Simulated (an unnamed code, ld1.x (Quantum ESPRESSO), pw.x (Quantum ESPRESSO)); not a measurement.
**From atom to crystal: TM potential for Al**

```
Element                 : aluminium (Al)
Generator               : ld1.x (Quantum ESPRESSO) 7.5
Type                    : norm-conserving Troullier–Martins (Kleinman–Bylander form)
Functional              : LDA (PW92)
Relativity              : scalar-relativistic
Frozen core             : [Ne]
Valence charge          : 3
Reference configuration : 3s1.5 3p0 (charge +1.5)
Partial waves           : 3s (bound): rc 2.78 bohr; 3d channel at 0.4 Ry: rc 2.58 bohr; 3p (bound, empty): rc 2.44 bohr
Local potential         : the p channel
Core correction         : Bessel-smoothed model core, default radius (core density twice the valence density)
```

Atomic tests: cutoffs needed: 8 Ry and 18 Ry (the cutoffs (Ry, on a coarse ladder) from which the occupation-weighted sum of valence levels, in a spherical-Bessel basis at the reference potential, stays within 10 and 1 mRy of its value at 400 Ry); ghost test: no extra level below or beside the all-electron valence levels (s, d, p, f tested) (spherical-Bessel basis up to 400 Ry, 20 bohr box); largest excitation error: +16 meV (all-electron minus pseudo) for 3s2 3p1.3, out of 7 test configurations.

Crystal test: sc Al in pw.x 7.5, no spin, 12³ k-points, Fermi–Dirac smearing 0.01 Ry, cutoffs 50/200 Ry. The lattice is a test structure that the element need not adopt, and mesh and smearing are coarse.

pw.x input:

```
&control
  calculation='scf', prefix='x', pseudo_dir='./', outdir='./tmp', tstress=.true., disk_io='none'
/
&system
  ibrav=0, nat=1, ntyp=1, ecutwfc=50, ecutrho=200, nbnd=8,
  occupations='smearing', smearing='fd', degauss=0.01
/
&electrons
  conv_thr=1e-09, mixing_beta=0.4, electron_maxstep=70
/
ATOMIC_SPECIES
Al 1.0 Al.UPF
CELL_PARAMETERS angstrom
  2.67903284 0.00000000 0.00000000
  0.00000000 2.67903284 0.00000000
  0.00000000 0.00000000 2.67903284
ATOMIC_POSITIONS crystal
Al 0.0000 0.0000 0.0000
K_POINTS automatic
12 12 12 0 0 0
```

```bash
pw.x < Al.scf.in > Al.scf.out
```

Question: How does the run end?

Answer: It converges; the pressure is -0.44 GPa against 0.27 GPa from all-electron LAPW. The largest radius (2.78 bohr) exceeds half the bond length (2.53 bohr), so the spheres overlap, which is one possible source of error among others. The log shows:

```
     number of electrons       =         3.00
     number of Kohn-Sham states=            8
     kinetic-energy cutoff     =      50.0000  Ry
     charge density cutoff     =     200.0000  Ry
     scf convergence threshold =      1.0E-09
     Exchange-correlation= PW
     number of k points=    84  Fermi-Dirac smearing, width (Ry)=  0.0100
     iteration #  1     ecut=    50.00 Ry     beta= 0.40
     total energy              =      -8.74555670 Ry
     estimated scf accuracy    <       0.07134387 Ry
     iteration #  2     ecut=    50.00 Ry     beta= 0.40
     total energy              =      -8.73492000 Ry
     estimated scf accuracy    <       0.02036991 Ry
     iteration #  3     ecut=    50.00 Ry     beta= 0.40
     total energy              =      -8.73659282 Ry
     estimated scf accuracy    <       0.00004252 Ry
     iteration #  4     ecut=    50.00 Ry     beta= 0.40
     total energy              =      -8.73657655 Ry
     estimated scf accuracy    <       0.00006253 Ry
     iteration #  5     ecut=    50.00 Ry     beta= 0.40
     total energy              =      -8.73658065 Ry
     estimated scf accuracy    <       0.00000008 Ry
     iteration #  6     ecut=    50.00 Ry     beta= 0.40
     total energy              =      -8.73658075 Ry
     estimated scf accuracy    <       0.00000012 Ry
     iteration #  7     ecut=    50.00 Ry     beta= 0.40
     the Fermi energy is     5.7317 ev
!    total energy              =      -8.73658076 Ry
     estimated scf accuracy    <          1.3E-10 Ry
     smearing contrib. (-TS)   =      -0.00223785 Ry
     The total energy is F=E-TS. E is the sum of the following terms:
     one-electron contribution =       2.55896274 Ry
     hartree contribution      =       0.03087751 Ry
     xc contribution           =      -6.28023654 Ry
     ewald contribution        =      -5.04394661 Ry
     convergence has been achieved in   7 iterations
          total   stress  (Ry/bohr**3)                   (kbar)     P=       -4.39
     Message from routine punch:
     Nothing written, as per user request (disk_io='none')
```

Run time: one of the runs behind this took 1.4 s of wall time on one thread (processor not recorded).
